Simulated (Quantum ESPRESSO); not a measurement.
# GaAs (F-43m): zone-centre phonons, part 2 of 4

Aim: the zone-centre modes of GaAs (F-43m).

Quantum ESPRESSO 7.5; DFT LDA, scalar-relativistic, plane waves, GBRV ultrasoft pseudopotentials.

So far. Step 2 (A first look): A gap of 1.0 eV opens on this mesh, so the crystal is taken as an insulator; the start stands at -2.2 GPa. Step 4 (Ground state): The cell stands at -0.022 GPa, close enough for phonons.

### Step 5. Linear response at Γ

At q = 0 one unit cell holds all displacements; symmetry groups them into irreducible representations that are solved one by one. The response to a field gives ε∞ and the Born charges, which polar modes need.

The input, ph.in:

```
phonons
 &inputph
    prefix='x',
    outdir='./tmp',
    fildyn='g.dyn',
    tr2_ph=1.0d-18,
    epsil=.true.,
 /
0.000000000000 0.000000000000 0.000000000000
```

Command:

```sh
OMP_NUM_THREADS=1 mpirun -n 4 ph.x -nk 4 -in ph.in > ph.out
```

What it wrote:

```text
[banners, grids, parts of the stress and lines that vanish by symmetry left out]
[banner, memory and clock lines left out]
Program PHONON v.7.5

     ./tmp/x.save/

     IMPORTANT: XC functional enforced from input :
     Exchange-correlation= PZ
                           (   1   1   0   0   0   0   0)
     Any further DFT definition will be discarded
     Please, verify this is what you really want

     G-vector sticks info

     Reading collected, re-writing distributed wavefunctions in ./tmp/

     Number and degeneracy of irreps per q-point
       N         xq(1)         xq(2)         xq(3)   N irreps
       1   0.000000000   0.000000000   0.000000000       2
        3   3

     Calculation of q =    0.0000000   0.0000000   0.0000000

     phonons

     bravais-lattice index     =            2
     lattice parameter (alat)  =      10.6011  a.u.
     unit-cell volume          =     297.8493 (a.u.)^3
     number of atoms/cell      =            2
     number of atomic types    =            2
     kinetic-energy cut-off    =      50.0000  Ry
     charge density cut-off    =     400.0000  Ry
     convergence threshold     =      1.0E-18
     beta                      =       0.7000
     number of iterations used =            4
     Exchange-correlation= PZ
                           (   1   1   0   0   0   0   0)

     celldm(1)=   10.60113  celldm(2)=    0.00000  celldm(3)=    0.00000
     celldm(4)=    0.00000  celldm(5)=    0.00000  celldm(6)=    0.00000

     crystal axes: (cart. coord. in units of alat)
               a(1) = ( -0.5000  0.0000  0.5000 )
               a(2) = (  0.0000  0.5000  0.5000 )
               a(3) = ( -0.5000  0.5000  0.0000 )

     reciprocal axes: (cart. coord. in units 2 pi/alat)
               b(1) = ( -1.0000 -1.0000  1.0000 )
               b(2) = (  1.0000  1.0000  1.0000 )
               b(3) = ( -1.0000  1.0000 -1.0000 )

     Atoms inside the unit cell:

     Cartesian axes

     site n.  atom      mass           positions (alat units)
        1  Ga     69.7230   tau(    1) = (    0.00000    0.00000    0.00000  )
        2  As     74.9216   tau(    2) = (   -0.25000    0.25000    0.25000  )

     Computing dynamical matrix for
                    q = (   0.0000000   0.0000000   0.0000000 )

     25 Sym.Ops. (with q -> -q+G )

     G cutoff = 1138.6878  (  39957 G-vectors)     FFT grid: ( 48, 48, 48)
     G cutoff =  569.3439  (  14211 G-vectors)  smooth grid: ( 36, 36, 36)
     number of k points=    60
                       cart. coord. in units 2pi/alat
        k(    1) = (  -0.0625000   0.0625000   0.0625000), wk =   0.0078125
        k(    2) = (  -0.1875000   0.1875000  -0.0625000), wk =   0.0234375
        k(    3) = (  -0.3125000   0.3125000  -0.1875000), wk =   0.0234375
        [... further k-points left out ...]

     PseudoPot. # 1 for Ga read from file:
     ./pseudo/Ga.upf
     Pseudo is Ultrasoft + core correction, Zval = 19.0
     Using radial grid of  871 points,  6 beta functions with:
                l(1) =   0
                l(2) =   0
                l(3) =   1
                l(4) =   1
                l(5) =   2
                l(6) =   2
     Q(r) pseudized with  8 coefficients,  rinner =    1.250   1.250   1.250
                                                       1.250   1.250

     PseudoPot. # 2 for As read from file:
     ./pseudo/As.upf
     Pseudo is Ultrasoft + core correction, Zval =  5.0
     Using radial grid of  875 points,  6 beta functions with:
                l(1) =   0
                l(2) =   0
                l(3) =   1
                l(4) =   1
                l(5) =   2
                l(6) =   2
     Q(r) pseudized with  8 coefficients,  rinner =    1.300   1.300   1.300
                                                       1.300   1.300

     Mode symmetry, T_d (-43m)  point group:

     Electric field:
     Dielectric constant
     Born effective charges as d Force / d E

     Atomic displacements:
     There are    2 irreducible representations

     Representation     1      3 modes -  To be done

     Representation     2      3 modes -  To be done

     Alpha used in Ewald sum =   2.8000

     Electric Fields Calculation

      iter #   1   av.it.:   8.7
      thresh= 1.000E-02 alpha_mix =  0.700 |ddv_scf|^2 =  6.208E-08

      iter #   2   av.it.:  20.9
      thresh= 2.492E-05 alpha_mix =  0.700 |ddv_scf|^2 =  2.344E-09

      iter #   3   av.it.:  20.3
      thresh= 4.842E-06 alpha_mix =  0.700 |ddv_scf|^2 =  4.059E-11

      iter #   4   av.it.:  21.6
      thresh= 6.371E-07 alpha_mix =  0.700 |ddv_scf|^2 =  5.408E-13

      iter #   5   av.it.:  20.9
      thresh= 7.354E-08 alpha_mix =  0.700 |ddv_scf|^2 =  8.120E-16

      iter #   6   av.it.:  22.1
      thresh= 2.849E-09 alpha_mix =  0.700 |ddv_scf|^2 =  1.278E-17

      iter #   7   av.it.:  22.1
      thresh= 3.575E-10 alpha_mix =  0.700 |ddv_scf|^2 =  2.708E-19

     End of electric fields calculation

          Dielectric constant in cartesian axis

          (      14.007989432       0.000000000       0.000000000 )
          (       0.000000000      14.007989432       0.000000000 )
          (       0.000000000      -0.000000000      14.007989432 )

          Effective charges (d Force / dE) in cartesian axis without acoustic sum rule applied (asr)

           atom    1  Ga    Mean Z*:        2.06414
      Ex  (        2.06414        0.00000       -0.00000 )
      Ey  (        0.00000        2.06414       -0.00000 )
      Ez  (       -0.00000        0.00000        2.06414 )
           atom    2  As    Mean Z*:       -2.06765
      Ex  (       -2.06765        0.00000        0.00000 )
      Ey  (        0.00000       -2.06765       -0.00000 )
      Ez  (        0.00000       -0.00000       -2.06765 )

          Effective charges Sum: Mean:       -0.00351
             -0.00351        0.00000       -0.00000
              0.00000       -0.00351       -0.00000
             -0.00000       -0.00000       -0.00351

          Effective charges (d Force / dE) in cartesian axis with asr applied:
           atom    1  Ga    Mean Z*:        2.06590
      E*x (        2.06590       -0.00000       -0.00000 )
      E*y (        0.00000        2.06590       -0.00000 )
      E*z (       -0.00000        0.00000        2.06590 )
           atom    2  As    Mean Z*:       -2.06590
      E*x (       -2.06590        0.00000        0.00000 )
      E*y (       -0.00000       -2.06590        0.00000 )
      E*z (        0.00000       -0.00000       -2.06590 )

     Representation #   1 modes #   1   2   3

     Self-consistent Calculation

      iter #   1   av.it.:   7.7
      thresh= 1.000E-02 alpha_mix =  0.700 |ddv_scf|^2 =  2.623E-08

      iter #   2   av.it.:  21.4
      thresh= 1.619E-05 alpha_mix =  0.700 |ddv_scf|^2 =  1.357E-09

      iter #   3   av.it.:  20.8
      thresh= 3.684E-06 alpha_mix =  0.700 |ddv_scf|^2 =  4.250E-11

      iter #   4   av.it.:  20.7
      thresh= 6.519E-07 alpha_mix =  0.700 |ddv_scf|^2 =  5.100E-13

      iter #   5   av.it.:  22.1
      thresh= 7.141E-08 alpha_mix =  0.700 |ddv_scf|^2 =  3.239E-15

      iter #   6   av.it.:  22.0
      thresh= 5.691E-09 alpha_mix =  0.700 |ddv_scf|^2 =  1.118E-16

      iter #   7   av.it.:  21.9
      thresh= 1.057E-09 alpha_mix =  0.700 |ddv_scf|^2 =  5.597E-18

[...]
End of self-consistent calculation

     Convergence has been achieved

     Representation #   2 modes #   4   5   6

     Self-consistent Calculation

[...]
iter #   3   av.it.:  22.1
      thresh= 3.318E-05 alpha_mix =  0.700 |ddv_scf|^2 =  2.237E-09

      iter #   4   av.it.:  22.5
      thresh= 4.730E-06 alpha_mix =  0.700 |ddv_scf|^2 =  6.185E-12

      iter #   5   av.it.:  21.7
      thresh= 2.487E-07 alpha_mix =  0.700 |ddv_scf|^2 =  1.209E-13

      iter #   6   av.it.:  21.9
      thresh= 3.477E-08 alpha_mix =  0.700 |ddv_scf|^2 =  6.704E-15

      iter #   7   av.it.:  22.0
      thresh= 8.188E-09 alpha_mix =  0.700 |ddv_scf|^2 =  2.394E-16

      iter #   8   av.it.:  22.0
      thresh= 1.547E-09 alpha_mix =  0.700 |ddv_scf|^2 =  2.354E-18

      iter #   9   av.it.:  22.9
      thresh= 1.534E-10 alpha_mix =  0.700 |ddv_scf|^2 =  1.741E-20

     End of self-consistent calculation

     Convergence has been achieved

     Number of q in the star =    1
     List of q in the star:
          1   0.000000000   0.000000000   0.000000000

          Dielectric constant in cartesian axis

          (      14.007989432       0.000000000       0.000000000 )
          (       0.000000000      14.007989432       0.000000000 )
          (       0.000000000      -0.000000000      14.007989432 )

          Effective charges (d Force / dE) in cartesian axis without acoustic sum rule applied (asr)

           atom    1  Ga    Mean Z*:        2.06414
      Ex  (        2.06414        0.00000       -0.00000 )
      Ey  (        0.00000        2.06414       -0.00000 )
      Ez  (       -0.00000        0.00000        2.06414 )
           atom    2  As    Mean Z*:       -2.06765
      Ex  (       -2.06765        0.00000        0.00000 )
      Ey  (        0.00000       -2.06765       -0.00000 )
      Ez  (        0.00000       -0.00000       -2.06765 )

          Effective charges Sum: Mean:       -0.00351
             -0.00351        0.00000       -0.00000
              0.00000       -0.00351       -0.00000
             -0.00000       -0.00000       -0.00351

          Effective charges (d Force / dE) in cartesian axis with asr applied:
           atom    1  Ga    Mean Z*:        2.06590
      E*x (        2.06590       -0.00000       -0.00000 )
      E*y (        0.00000        2.06590       -0.00000 )
      E*z (       -0.00000        0.00000        2.06590 )
           atom    2  As    Mean Z*:       -2.06590
      E*x (       -2.06590        0.00000        0.00000 )
      E*y (       -0.00000       -2.06590        0.00000 )
      E*z (        0.00000       -0.00000       -2.06590 )

     Diagonalizing the dynamical matrix

     q = (    0.000000000   0.000000000   0.000000000 )

 **************************************************************************
     freq (    1) =      -0.213582 [THz] =      -7.124326 [cm-1]
     freq (    2) =      -0.213582 [THz] =      -7.124326 [cm-1]
     freq (    3) =      -0.213582 [THz] =      -7.124326 [cm-1]
     freq (    4) =       8.086063 [THz] =     269.722031 [cm-1]
     freq (    5) =       8.086063 [THz] =     269.722031 [cm-1]
     freq (    6) =       8.086063 [THz] =     269.722031 [cm-1]
 **************************************************************************

     Mode symmetry, T_d (-43m)  point group:

     freq (   1-   3) =         -7.1  [cm-1]   --> T_2  G_15 P_4   I+R
     freq (   4-   6) =        269.7  [cm-1]   --> T_2  G_15 P_4   I+R
```

Run time: 4.5 min. Hardware: 4 MPI ranks of Arm Neoverse V2, shared host.

Numbers from this step:

* miss of the charge sum rule: 0.003510 e
* largest acoustic frequency at the zone centre before the sum rule: -7.12 cm⁻¹
* highest optical zone-centre mode (no LO-TO term): 269.7 cm⁻¹
* lowest optical zone-centre mode: 269.7 cm⁻¹
* mean high-frequency dielectric constant: 14.01
* largest Born charge in size (third of the trace): 2.068 e

Born charge (rows field, columns displacement), before the sum rule (e), principal values of the symmetric part by kind of site:

| atom | atoms with these values | low | middle | high | mean |
| --- | --- | --- | --- | --- | --- |
| Ga1 | 1 | 2.06 | 2.06 | 2.06 | 2.06 |
| As2 | 1 | -2.07 | -2.07 | -2.07 | -2.07 |

In full for Ga1:

```
2.06 0.00 0.00
0.00 2.06 0.00
0.00 0.00 2.06
```

High-frequency dielectric tensor:

```
14.01  0.00  0.00
 0.00 14.01  0.00
 0.00  0.00 14.01
```

The acoustic modes at Γ come out as far as 7.1 cm⁻¹ from zero, where they should vanish, a small numerical error; the Born charges miss their sum rule by 0.0035 e, which is good.

### Step 6. Modes with the sum rule

A rigid shift of the crystal must cost nothing, but grids and finite bases break this; the acoustic sum rule is imposed before the matrix is diagonalised again. With Born charges the intensities follow, and the static dielectric tensor.

The input, dynmat.in:

```
 &input
    fildyn='g.dyn',
    asr='simple',
    fileig='dynmat.eig',
    lperm=.true.,
 /
```

Command:

```sh
dynmat.x -in dynmat.in > dynmat.out
```

What it wrote:

```text
[banner, memory and clock lines left out]
Program DYNMAT v.7.5

     Reading Dynamical Matrix from file g.dyn
     ...Force constants read
     ...epsilon and Z* read
     A direction for q was not specified:TO-LO splitting will be absent

     Polarizability (A^3 units)
     multiply by 0.187406 for Clausius-Mossotti correction
        45.687809    0.000000    0.000000
         0.000000   45.687809   -0.000000
         0.000000    0.000000   45.687809

     IR activities are in (D/A)^2/amu units

# mode   [cm-1]    [THz]      IR
    1     -0.00   -0.0000    0.0000
    2     -0.00   -0.0000    0.0000
    3      0.00    0.0000    0.0000
    4    269.82    8.0889    2.7265
    5    269.82    8.0889    2.7265
    6    269.82    8.0889    2.7265

Electronic dielectric permittivity tensor (relative, adimensional)
        14.007989    0.000000    0.000000
         0.000000   14.007989   -0.000000
         0.000000    0.000000   14.007989

 ... with zone-center polar mode contributions
        15.817732   -0.000000   -0.000000
        -0.000000   15.817732   -0.000000
        -0.000000   -0.000000   15.817732
```

Run time: 0.47 s. Hardware: 1 thread.

This step gave:

| Property | Result |
| --- | --- |
| highest optical zone-centre mode (no LO-TO term) | 269.8 cm⁻¹ |
| lowest optical zone-centre mode | 269.8 cm⁻¹ |
| mean static dielectric constant | 15.82 |

Unit eigenvectors of the mass-weighted matrix after the sum rule; no LO-TO term. Modes at Γ, with each element's share of the kinetic energy:

| mode | frequency (cm⁻¹) | symmetry | Ga % | As % |
| --- | --- | --- | --- | --- |
| 1 | 0.0 | acoustic | 48 | 52 |
| 2 | 0.0 | acoustic | 48 | 52 |
| 3 | 0.0 | acoustic | 48 | 52 |
| 4 | 269.8 | T2 | 52 | 48 |
| 5 | 269.8 | T2 | 52 | 48 |
| 6 | 269.8 | T2 | 52 | 48 |

Displacements in mode 5 (269.8 cm⁻¹), the largest set to 1:
```
Ga1 -0.18  1.00  0.00
As2  0.17 -0.93  0.00
```

Degenerate modes summed, no LO-TO term. Lines of the infrared spectrum (strongest = 100):

| position (cm⁻¹) | lines merged | label | IR intensity, relative |
| --- | --- | --- | --- |
| 270 | 3 | T2 | 100 |

Static dielectric tensor (ions relaxed, fixed cell):

```
15.82  0.00  0.00
 0.00 15.82  0.00
 0.00  0.00 15.82
```

The rule moves no optical mode by more than 0.2 cm⁻¹.

### Step 7. The LO-TO splitting (1 0 0)

A longitudinal polar mode sets up a macroscopic field that stiffens it; the term hangs on the direction from which q goes to zero.

The input, dynmat.in:

```
 &input
    fildyn='g.dyn',
    asr='simple',
    fileig='dynmat.eig',
    q(1)=1.0,
    q(2)=0.0,
    q(3)=0.0,
 /
```

Command:

```sh
dynmat.x -in dynmat.in > dynmat.out
```

What it wrote:

```text
[banner, memory and clock lines left out]
Program DYNMAT v.7.5

     Reading Dynamical Matrix from file g.dyn
     ...Force constants read
     ...epsilon and Z* read

     Polarizability (A^3 units)
     multiply by 0.187406 for Clausius-Mossotti correction
        45.687809    0.000000    0.000000
         0.000000   45.687809   -0.000000
         0.000000    0.000000   45.687809

     IR activities are in (D/A)^2/amu units

# mode   [cm-1]    [THz]      IR
    1     -0.00   -0.0000    0.0000
    2     -0.00   -0.0000    0.0000
    3      0.00    0.0000    0.0000
    4    269.82    8.0889    2.7265
    5    269.82    8.0889    2.7265
    6    286.72    8.5956    2.7265
```

Elapsed: 0.47 s, on 1 thread.

Read from the output:

* highest mode moved by the LO-TO term: 286.7 cm⁻¹

Zone-centre frequencies as printed; negative means imaginary. Modes:

| mode | frequency (cm⁻¹) |
| --- | --- |
| 1 | 0 |
| 2 | 0 |
| 3 | 0 |
| 4 | 269.8 |
| 5 | 269.8 |
| 6 | 286.7 |

The field moves one mode, from 270 to 287 cm⁻¹; the others stay.

### Step 8. Ground state, volume × 0.94

Bonds stiffen under compression, so frequencies follow the volume; the atoms are not relaxed anew.

The input, scf.in:

```
 &control
    calculation='scf',
    prefix='x',
    outdir='./tmp',
    pseudo_dir='./pseudo',
    tprnfor=.true.,
    tstress=.true.,
 /
 &system
    ibrav=2,
    celldm(1)=10.38472078,
    nat=2,
    ntyp=2,
    ecutwfc=50.0,
    ecutrho=400.0,
    occupations='fixed',
    nbnd=14,
 /
 &electrons
    conv_thr=1.0d-12,
    mixing_beta=0.7,
    electron_maxstep=100,
 /
ATOMIC_SPECIES
 Ga     69.7230  Ga.upf
 As     74.9216  As.upf
ATOMIC_POSITIONS crystal
 Ga     0.000000000   0.000000000   0.000000000
 As     0.250000000   0.250000000   0.250000000
K_POINTS automatic
 8 8 8 1 1 1
```

Command:

```sh
OMP_NUM_THREADS=1 mpirun -n 4 pw.x -nk 4 -in scf.in > scf.out
```

What it wrote:

```text
[banners, grids, parts of the stress and lines that vanish by symmetry left out]
[banner, memory and clock lines left out]
Program PWSCF v.7.5

[...]
kinetic-energy cutoff     =      50.0000  Ry
     charge density cutoff     =     400.0000  Ry
     scf convergence threshold =      1.0E-12
[...]
Exchange-correlation= SLA  PZ   NOGX NOGC
                           (   1   1   0   0   0   0   0)
[...]
24 Sym. Ops. (no inversion) found
[...]
number of k points=    60
[...]
End of self-consistent calculation
[...]
highest occupied, lowest unoccupied level (ev):     8.0287    9.2278
!    total energy              =    -454.82409688 Ry
[...]
convergence has been achieved in  15 iterations
[...]
atom    1 type  1   force =     0.00000000    0.00000000    0.00000000
     atom    2 type  2   force =     0.00000000    0.00000000    0.00000000
     Total force =     0.000000     Total SCF correction =     0.000000
[...]
total   stress  (Ry/bohr**3)                   (kbar)     P=       53.01
[...]
XML data file, charge density, pseudopotentials, collected wavefunctions
```

It took 12 s on 4 MPI ranks.

This step gave:

| Item | Value |
| --- | --- |
| volume per atom | 20.74 Å³ |
| pressure | 5.301 GPa |
| gap on the k-mesh | 1.199 eV |

(Continued in part 3 of 4.)

[Host names and launcher messages were left out of these logs when they were recorded.]

[Logs are printed without paths, hosts, clocks, repeated set-up lines and the standing remarks that a program may print on its own settings, such as how far it seeks lower states.]

[Hosts, paths, dates, database ids (printed as entryN), source tags and the programs' standing remarks are cut or masked in the printed files.]
